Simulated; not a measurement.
# HfTe2: the cost of one run

Computed with the Python package of the program. Level of theory: DFT PBEsol, plane waves, PAW.

### Step 1. The structure

It takes space group P-3m1 (No. 164, trigonal). Conventional cell: a = 3.992 Å, b = 3.992 Å, c = 7.032 Å, α = 90.00°, β = 90.00°, γ = 120.00°. Hf (site symmetry -3m) has 6 Te at 2.89 Å as nearest neighbours. Te (site symmetry 3m) is surrounded by 3 Hf at 2.89 Å.

The script holds or builds the structure itself.

### Step 2. The code

The input, run_pdos.py:

```python
# -*- coding: utf-8 -*-
'''Which atoms and shells make the states of HfTe2.'''

import dft as az
import numpy as np

lattice = az.Lattice.of(
    [3.9924, 0.0, 0.0],
    [-1.9962, 3.45752, 0.0],
    [0.0, 0.0, 7.032363],
)
sites = [
    ('Hf', [0.0, 0.0, 0.0]),
    ('Te', [1 / 3, 2 / 3, 0.247301]),
    ('Te', [2 / 3, 1 / 3, 0.752699]),
]
crystal = az.Crystal(lattice=lattice)
for symbol, position in sites:
    crystal = crystal.atom(symbol, position)

calc = (
    crystal.calculation()
    .scf(tolerance=1e-10)
    .functional('PBEsol')
    .kpoints(10, 10, 5)
    .occupations(az.OccupationsMethod.FERMI_DIRAC, width=100 * az.meV)
    .scf(extra_bands=12)
    .density_of_states(projected=True, energy_step=0.05)
)
done = calc.run()
rep = done.report

dos = done.density_of_states()
energy = np.asarray(dos.energies_ev) - dos.fermi_ev
curves = {}
for site in done.projected_density_of_states().sites:
    for shell in site.shells:
        weight = sum(np.sum(curve.g_bin_mean_per_ev, axis=0) for curve in shell.curves)
        name = f'{site.species} {shell.label}'
        curves[name] = curves.get(name, 0) + weight

step = energy[1] - energy[0]
windows = [(-6, -3), (-3, 0), (0, 4)]
print('states by shell in windows of E - E_F (eV):', windows)
for name, g in curves.items():
    print(f'{name:8s}', ' '.join(f'{step * g[(energy >= a) & (energy < b)].sum():8.3f}' for a, b in windows))
filled = (energy < 0) & (energy > -6)
for name, g in curves.items():
    if g[filled].sum() * step > 0.5:
        print(f'centre of {name}: {np.average(energy[filled], weights=g[filled]):.2f} eV')
```

### Step 3. The calls as engine input

The engine receives this input:

```yaml
crystal:
  lattice:
    - [3.9924, 0.0, 0.0]
    - [-1.9962, 3.45752, 0.0]
    - [0.0, 0.0, 7.032363]
  atoms:
    - { symbol: Hf, position: [0.0, 0.0, 0.0] }
    - { symbol: Te, position: [0.3333333333333333, 0.6666666666666666, 0.247301] }
    - { symbol: Te, position: [0.6666666666666666, 0.3333333333333333, 0.752699] }
kpoints:
  mp_grid:
    grid: [10, 10, 5]
hamiltonian:
  xc: pbesol
scf:
  n_extra_bands: 12
  convergence:
    dr2_threshold: 1.0e-10
  occupations:
    method: fermi_dirac
    width: 0.1
output:
  dos:
    de: 0.05
    projected: true
```

### Step 4. The run

On the command line:

```
> python run_pdos.py
```

**Question.** How long does this script take on 1 thread of Arm Neoverse V1, shared host, and how much memory does it need?

About 15 s, with a peak of 0.52 GiB.
